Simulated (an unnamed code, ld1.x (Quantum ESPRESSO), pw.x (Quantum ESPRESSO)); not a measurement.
# B (Z = 5): does the RRKJ potential hold in the solid?

* Element: B
* Generator: ld1.x (Quantum ESPRESSO) 7.5
* Type: norm-conserving RRKJ (Kleinman–Bylander form)
* Functional: LDA (PW92)
* Relativity: scalar-relativistic
* Frozen core: [He]
* Valence charge: 3
* Reference configuration: 2s2 2p0 (charge +1)
* Partial waves: 2p (bound, empty): rc 3.10 bohr; 2s (bound): rc 1.10 bohr
* Local potential: the s channel
* Core correction: a·sin(br)/r model core, default radius (core density twice the valence density)

Atomic tests: cutoffs needed: 25 Ry and 70 Ry (the cutoffs (Ry, on a coarse ladder) from which the occupation-weighted sum of valence levels, in a spherical-Bessel basis at the reference potential, stays within 10 and 1 mRy of its value at 400 Ry); ghost test: no extra level below or beside the all-electron valence levels (p, s, d, f tested) (spherical-Bessel basis up to 400 Ry, 20 bohr box); largest excitation error: +308 meV (all-electron minus pseudo) for 2s0 2p3, out of 7 test configurations.

Crystal test: diamond B in pw.x 7.5, no spin, 11³ k-points, Fermi–Dirac smearing 0.01 Ry, cutoffs 85/340 Ry. The reference is all-electron LAPW (unnamed code) with the same functional, mesh and smearing; V0 and B0 come from Birch–Murnaghan fits to the pressures at five volumes. Errors are pseudo minus all-electron; Δ is the rms difference of the E(V) curves that follow from these fits, minima aligned, over ±6 % about the mean V0. Mesh and smearing are coarse, so the numbers serve the comparison and aren't converged zero-temperature values; the lattice is a test structure that the element need not adopt.

All-electron: a0 = 4.003 Å (V0 = 8.02 Å³/atom), B0 = 189.6 GPa.

Q: How far does the potential miss the all-electron equation of state?

A: mean pressure error (GPa): -62.29. The pressure does not cross zero within the volumes sampled, so no fit is given. The largest radius (3.10 bohr) exceeds half the bond length (1.64 bohr), so the spheres overlap, which is one possible source of error among others. This is a poor potential for the solid.

| V (Å³/atom) | P all-electron (GPa) | P pseudo (GPa) |
| --- | --- | --- |
| 7.621 | 10.51 | -60.51 |
| 7.821 | 4.90 | -61.47 |
| 8.022 | -0.11 | -62.12 |
| 8.223 | -4.58 | -62.52 |
| 8.423 | -8.58 | -62.70 |

Q: At the middle volume, how do free energy and pressure move when the wave cutoff is lowered (ecutrho kept at four times it)?

A:

```json
{"cutoff (Ry)": "38", "shift of F (meV/atom)": "+47.1", "shift of P (GPa)": "-0.51"}
{"cutoff (Ry)": "51", "shift of F (meV/atom)": "+20.0", "shift of P (GPa)": "-1.21"}
{"cutoff (Ry)": "68", "shift of F (meV/atom)": "+2.0", "shift of P (GPa)": "-0.36"}
```

The run at the middle volume (56 k-points, 7 iterations) took about 5.5 s on one core of a shared host (Neoverse-V1, 32 threads, 247 GiB, load 9).
